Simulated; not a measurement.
**Energy ranking of LiZr₂N₂ structures**

The calculation used DFT PBE, scalar-relativistic, plane waves, PAW. Settings: cutoff 420 eV, Γ-centred meshes spaced at most about 0.3 Å⁻¹, and about 0.25 Å⁻¹ or finer for metals (2π included), Gaussian smearing. No spin polarisation.

Energies over the elements count from the elements' standard structures at the same level (N₂ as a molecule), with no fitted energy shifts.

All energies are static (0 K, no zero-point motion). The comparison covers the computed candidates alone. A magnetic state wasn't ruled out in cells without spin, among them R-3m, I4/mmm, P-3m1, Cmmm, P4/mmm and others.

Invented guesses were relaxed alike, and ends that match in structure were merged. ΔE counts from the first row. Coordination counts N atoms around Li and Zr (those within 1.25 times the shortest such distance or 1.15 times the sum of covalent radii; the shortest distance is added where it is long for a bond). The ends were matched against large subsets of the Crystallography Open Database and the Materials Project, so a missing match doesn't prove that a structure is unreported.

```csv
#,reached from,type and space group,atoms,Å³/atom,coordination,ΔE (meV/atom),gap on mesh (eV),in databases
1,"CaIn2N2 type (C2/m), changed on relaxing",R-3m (No. 166),5,15.0,"Li 6 from 2.5 Å, Zr 3",0,0.00,no match
2,YbGe2Rh2 type (I4/mmm),I4/mmm (No. 139),5,16.2,"Li 8 from 3.3 Å, Zr 4",20,0.00,no match
3,Dy2SO2 type (P-3m1),P-3m1 (No. 164),5,18.7,"Li 6 from 3.8 Å, Zr 4",100,0.00,no match
4,CdN2Cl2 type (Cmmm),Cmmm (No. 65),5,17.2,"Li 2, Zr 4",907,0.00,no match
5,random cell,P4/mmm (No. 123),5,17.6,"Li 4, Zr 2",1133,0.00,no match
6,random cell,P6/mmm (No. 191),5,21.0,"Li 6 from 3.2 Å, Zr 2",1458,0.00,no match
7,random cell,P6/mmm (No. 191),5,17.2,"Li 2, Zr 6",1770,0.00,no match
```

The lowest: Space group R-3m (No. 166), trigonal, a = 3.350 Å, c = 23.092 Å. Li has 6 N at 2.47 Å and 6 Zr at 3.07 Å; Zr has 3 N at 2.11 Å and 3 Li at 3.07 Å; N is surrounded by 3 Zr at 2.11 Å and 3 Li at 2.47 Å. Its energy over the elements is −1.05 eV/atom. Whether it is stable depends on the other phases of the system, which aren't compared here. An observed structure of this formula, if there is one, may be missing.

Space group R-3m:H (No. 166). a = 3.350 Å, b = 3.350 Å, c = 23.092 Å, α = 90.00°, β = 90.00°, γ = 120.00°
| atom | site | symmetry | x | y | z |
| --- | --- | --- | --- | --- | --- |
| Li | 3b | -3m | 0.6667 | 0.3333 | 0.8333 |
| Zr | 6c | 3m | 0.0000 | 0.0000 | 0.7303 |
| N | 6c | 3m | 0.0000 | 0.0000 | 0.8996 |

The second: Space group I4/mmm (No. 139), tetragonal, a = 3.953 Å, c = 10.343 Å. Li has 8 N at 3.25 Å and 10 Zr at 3.30–3.43 Å; around Zr lie 4 N at 2.15 Å, 4 Zr at 3.26 Å and 5 Li at 3.30–3.43 Å; around N lie 4 Zr at 2.15 Å, 4 N at 2.80 Å and 4 Li at 3.25 Å. Counting N atoms around Li and Zr, the first has Li 6 from 2.5 Å, Zr 3 and the second has Li 8 from 3.3 Å, Zr 4. Cells relaxed within their symmetry can be saddle points. Some types were kept out of the candidates beforehand, so the set may lack a known form.
